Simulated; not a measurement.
**ScB: forces and stress of a distorted cell**

Cell: model ScB built from an hcp lattice with alternating layers and then distorted, one atom being moved towards a neighbour.

PBE, LAPW, all electrons, scalar-relativistic, point nucleus. 3×3×2 (shift 0.0, 0.0, 0.5 mesh steps) k-points (coarse, not zone-converged), Fermi–Dirac occupations at kT = 0.15 eV. In metals such a mesh can move stress, forces and moments by their own size. No spin polarisation.

Extended XYZ with forces in eV/Å (energy in eV, pressure in GPa):

```xyz
2
Lattice="2.6100 0.0663 -0.0827 -1.2476 2.4065 -0.0187 -0.1350 -0.1132 4.4659" Properties=species:S:1:pos:R:3:forces:R:3 pbc="T T T" free_energy=-21468.9457 pressure=4.17
Sc    0.1423    1.0187    3.9679   -1.4887    0.4126    0.8796
B    -0.4084    3.1355    6.3658    1.4887   -0.4126   -0.8796
```

Stress xx yy zz yz xz xy in GPa, positive in compression: 11.38 7.84 -6.71 -1.86 -10.17 -4.09.

Task: Switch to r2SCAN by all-electron PAW datasets generated for the cell without frozen cores, scalar-relativistic, point nucleus, all else held.

Result: Compared with PBE, the pressure falls by 0.02 GPa to 4.15 GPa, and the forces move by 0.151 eV/Å (r.m.s. over the atoms).

| atom | Fx (eV/Å) | Fy (eV/Å) | Fz (eV/Å) |
| --- | --- | --- | --- |
| Sc1 | -1.631 | 0.460 | 0.859 |
| B2 | 1.631 | -0.460 | -0.859 |

Task: Switch to LDA (PW92) by all-electron full-potential LAPW, scalar-relativistic, point nucleus, all else held.

Result: Against PBE, the pressure decreases by 7.43 GPa to -3.26 GPa, and the forces move by 0.133 eV/Å (r.m.s. over the atoms).

```
atom  Fx (eV/Å)  Fy (eV/Å)  Fz (eV/Å)
 Sc1     -1.416      0.385      0.772
  B2      1.416     -0.385     -0.772
```
